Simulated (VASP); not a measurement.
The system is Si49H20, a slab with vacuum.

```
CELL_PARAMETERS angstrom
7.68059 7.68059 0.00000
-7.68059 7.68059 0.00000
0.00000 0.00000 23.42765
ATOMIC_POSITIONS crystal
Si 0.68504 0.31501 0.40992
Si 0.81409 0.68231 0.40983
Si 0.04946 0.95063 0.42851
Si 0.31771 0.18596 0.40982
Si 0.96312 0.54021 0.43840
Si 0.20571 0.79424 0.42740
Si 0.45980 0.03696 0.43833
Si 0.53899 0.46103 0.43994
Si 0.87430 0.39028 0.37740
Si 0.88320 0.87174 0.37559
Si 0.12829 0.11685 0.37558
Si 0.38789 0.37681 0.37802
Si 0.11312 0.63044 0.37709
Si 0.36959 0.88678 0.37711
Si 0.60975 0.12576 0.37737
Si 0.62324 0.61212 0.37802
Si 0.99833 0.25219 0.32401
Si 0.00234 0.74976 0.31204
Si 0.25027 0.99764 0.31206
Si 0.49837 0.25114 0.31246
Si 0.24878 0.50125 0.32521
Si 0.49880 0.75122 0.32519
Si 0.74784 0.00170 0.32401
Si 0.74892 0.50162 0.31247
Si 0.87271 0.12732 0.26451
Si 0.87597 0.62504 0.25682
Si 0.12368 0.87633 0.25565
Si 0.37496 0.12402 0.25682
Si 0.12632 0.37464 0.26464
Si 0.37304 0.62696 0.26516
Si 0.62539 0.87370 0.26464
Si 0.62262 0.37742 0.25659
Si 0.75033 0.24968 0.20257
Si 0.74827 0.75188 0.20257
Si 0.99565 0.00436 0.20250
Si 0.24813 0.25173 0.20257
Si 0.00295 0.49736 0.20281
Si 0.25144 0.74856 0.20229
Si 0.50264 0.99706 0.20281
Si 0.49544 0.50457 0.20270
Si 0.87500 0.37500 0.14551
Si 0.87500 0.87500 0.14551
Si 0.12500 0.12500 0.14551
Si 0.37500 0.37500 0.14551
Si 0.12500 0.62500 0.14551
Si 0.37500 0.87500 0.14551
Si 0.62500 0.12500 0.14551
Si 0.62500 0.62500 0.14551
Si 0.25500 0.74463 0.52237
H 0.95163 0.29837 0.10671
H 0.79837 0.45163 0.10671
H 0.95163 0.79837 0.10671
H 0.79837 0.95163 0.10671
H 0.20163 0.04837 0.10671
H 0.04837 0.20163 0.10671
H 0.45163 0.29837 0.10671
H 0.29837 0.45163 0.10671
H 0.20163 0.54837 0.10671
H 0.04837 0.70163 0.10671
H 0.45163 0.79837 0.10671
H 0.29837 0.95163 0.10671
H 0.70163 0.04837 0.10671
H 0.54837 0.20163 0.10671
H 0.70163 0.54837 0.10671
H 0.54837 0.70163 0.10671
H 0.38546 0.77999 0.53441
H 0.17262 0.81192 0.56286
H 0.23988 0.60929 0.53159
H 0.01245 0.98762 0.48781
```

The cell was built by a generator and needn't be a form met in nature.

Base run:

```yaml
Program: VASP 6.6.1
Functional: RPBE
Dispersion: D3(BJ)
Potentials_or_basis: VASP PAW PBE potentials, release 64 (Si, H)
Cutoff: 400 eV
k_mesh: 1 × 1 × 1
Occupations: gaussian, width 0.05 eV
Spin: no spin polarisation
```

Its results: band gap on the k mesh 0.53 eV, direct; largest force 0.469 eV/Å.

Problem. After a change of settings the same cell gave: band gap on the k mesh 1.04 eV, direct; largest force 0.579 eV/Å. Which change was it?
A. dispersion from D3(BJ) to none
B. functional from RPBE to HSE06; further incar settings from LREAL = Auto; ALGO = Fast; EDIFF = 1e-06; NBANDS = 148; ISYM = 0 to LREAL = Auto; ALGO = Damped; EDIFF = 1e-06; NBANDS = 148; ISYM = 0
C. functional from RPBE to rev-vdW-DF2; dispersion from D3(BJ) to none
D. functional from RPBE to PBEsol; dispersion from D3(BJ) to none

Solution. B.

Caveats: the PAW data sets were made with another functional, which shifts forces and pressure a little.

Runs at the PBE level aren't shown here.

Timing: 6 timed runs behind this (inputs of 69 atoms) took 1.7 to 13 min of wall time each (median 2.1 min), on one NVIDIA H100 GPU, with one MPI rank of AMD EPYC 7R13 (Zen 3). Of these: PBEsol single point, 1.7 min; RPBE single point, 1.8 min; RPBE+D3(BJ) single point, 2.1 min; rev-vdW-DF2 single point, 2.2 min; HSE06+D3(BJ) single point, 13 min. Launch command: `mpirun -np 1 vasp_gam > vasp.out`. The times give a sense of scale, and aren't a controlled comparison. The hosts and some GPUs were shared, so the times are rough.
